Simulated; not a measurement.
**O interstitial in YbGe2Pd2, calculated**

All numbers are calculated (PBE, no spin polarisation, no spin-orbit coupling; PAW set soft_2, 420 eV, k-mesh 3×3×3), not measured.

The relaxed host crystal (no gap at this level of theory):

```
CELL_PARAMETERS angstrom
-2.15337 2.15337 5.09893
2.15337 -2.15337 5.09893
2.15337 2.15337 -5.09893
ATOMIC_POSITIONS crystal
Yb 0.00000 0.00000 0.00000
Pd 0.75000 0.25000 0.50000
Pd 0.25000 0.75000 0.50000
Ge 0.37796 0.37796 0.00000
Ge 0.62204 0.62204 0.00000
```

Supercell of 25 atoms, rows of the matrix [[1,-1,-1],[1,0,2],[-2,-1,-2]] times the cell vectors; O interstitial at (0.125, 0.125, 0.875) in fractions of the cell above. Atoms are relaxed at the host's cell, from a start shaken by 0.05 Å near the defect.

Distances from the added O (Å), by shell of the perfect crystal:

```
shell  perfect crystal  relaxed, charge 0
 1 Yb             1.95               2.08
 1 Ge             1.98               1.95
 2 Pd             2.01               2.44
 2 Pd             2.52               2.45
```

| charge | gap of the cell on the mesh (eV) |
| --- | --- |
| 0 | 0.00 |

Formation energy of the neutral defect: 0.04 eV, taking atoms from and to the elements' standard states (no corrections for gases), so it belongs to those chemical potentials alone.

Caveats: 4f shell without a U, which puts 4f levels too near the Fermi level; small supercell, so energies and levels can be off by tenths of an eV; one random start near the defect, so other minima are possible.

Wall time of the runs, where recorded: PBE single point (25 atoms), 10 s; PBE cell relaxation (2 runs, 5 atoms), 7.7 to 22 s each; PBE relaxation (26 atoms), 8.3 min. They ran on 8 threads of Arm Neoverse V2. Launch command: `dft run input.yaml --threads 8 --pin off --max-ram 14336MiB --backend cpu --events-out ev --progress --plain --runs-dir out`. Each time covers all that its run computed. The machines were shared with other jobs. The program was a development build.
